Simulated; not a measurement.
Level of theory: DFT PBE, scalar-relativistic, plane waves, PAW. All cells share a 420 eV cutoff and Γ-centred k meshes spaced at most about 0.3 Å⁻¹ (about 0.25 or finer for metals, 2π included). No spin polarisation.

All energies are static (0 K, no zero-point motion).

Question: Order these relaxed structures of SnBi2O2 by energy, lowest first, with the energy over the lowest of them.
A.

```
CELL_PARAMETERS angstrom
-1.91762 1.91762 7.38268
1.91762 -1.91762 7.38268
1.91762 1.91762 -7.38268
ATOMIC_POSITIONS crystal
Sn 0.66470 0.66470 0.00000
Bi 0.33494 0.33494 0.00000
Bi 0.00541 0.00541 0.00000
O 0.74747 0.24747 0.50000
O 0.24747 0.74747 0.50000
```

B.

```
CELL_PARAMETERS angstrom
3.35252 0.00000 0.00000
-1.67626 2.90337 0.00000
0.00000 0.00000 11.36546
ATOMIC_POSITIONS crystal
Sn 0.00000 0.00000 0.00000
Bi 0.33333 0.66667 0.37642
Bi 0.66667 0.33333 0.62358
O 0.66667 0.33333 0.08675
O 0.33333 0.66667 0.91325
```

C.

```
CELL_PARAMETERS angstrom
-1.92941 1.92941 7.38906
1.92941 -1.92941 7.38906
1.92941 1.92941 -7.38906
ATOMIC_POSITIONS crystal
Sn 0.00000 0.00000 0.00000
Bi 0.33925 0.33925 0.00000
Bi 0.66075 0.66075 0.00000
O 0.25000 0.75000 0.50000
O 0.75000 0.25000 0.50000
```

Answer: B (0 meV/atom), A (32 meV/atom), C (178 meV/atom). Forms: B P-3m1; A I4mm; C I4/mmm. Counting O atoms around Bi and Sn (those within 1.25 times the shortest such distance or 1.15 times the sum of covalent radii, 1.27 where that leaves under three; the shortest distance is added where it exceeds 1.18 times the sum of covalent radii; a slash parts the counts of unlike sites): B has Sn 6, Bi 3 from 3.8 Å; A has Sn 4, Bi 4/8 from 4.1 Å; C has Sn 8 from 4.2 Å, Bi 4. All come from invented guesses.

No dispersion correction is applied, so the spacing and binding between layers, chains or molecules are poorly described (P-3m1), and this can change margins and order among such cells. These runs have no spin–orbit coupling, which can matter for Bi. Cells relaxed within their symmetry can be saddle points. Some structure types and database cells were kept out of the candidates from the start, so a known form may be missing.
